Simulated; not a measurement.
The calculation used DFT PBE, scalar-relativistic, plane waves, PAW. Settings: cutoff 420 eV, Γ-centred meshes spaced at most about 0.3 Å⁻¹, and about 0.25 Å⁻¹ or finer for metals (2π included), Gaussian smearing. No spin polarisation in the final relaxations.

Temperature and zero-point effects are left out. All come from trial cells, and lower structures may exist.

**Question.** Order these relaxed structures of InB by energy, lowest first, with the energy over the lowest of them.
1.

```
CELL_PARAMETERS angstrom
0.00000 2.69602 2.69602
2.69602 0.00000 2.69602
2.69602 2.69602 0.00000
ATOMIC_POSITIONS crystal
In 0.00000 0.00000 0.00000
B 0.25000 0.25000 0.25000
```

2.

```
CELL_PARAMETERS angstrom
-1.60370 1.60370 3.45620
1.60370 -1.60370 3.45620
1.60370 1.60370 -3.45620
ATOMIC_POSITIONS crystal
In 0.50000 0.50000 0.00000
B 0.75000 0.25000 0.50000
```

**Answer.** 2 (0 meV/atom), 1 (94 meV/atom). Forms: 2 I-4m2; 1 zinc blende type, F-43m. Counting B atoms around In (those within 1.25 times the shortest such distance or 1.15 times the sum of covalent radii, 1.27 where that leaves under three): cell 2 has In 4; cell 1 has In 4. Even the lowest lies +1.12 eV/atom against the elements.

Cells relaxed within their symmetry can be saddle points. The I-4m2 cell of InB came from shaking the F-43m one. Some structure types and database cells were kept out of the candidates from the start, so a known form may be missing.

Timing: of two of the runs behind this (PBE cell relaxation; inputs of 2 atoms), the shorter needed 76 s of wall time and the longer 4.5 min, on one thread of Intel Xeon at 2.5 GHz (Skylake/Cascade Lake). Launch command: `dft run input.yaml --threads 1 --pin off --max-ram 2560MiB --backend cpu --events-out ev --progress --plain --runs-dir out`. The hosts were shared, and the program was a development build.
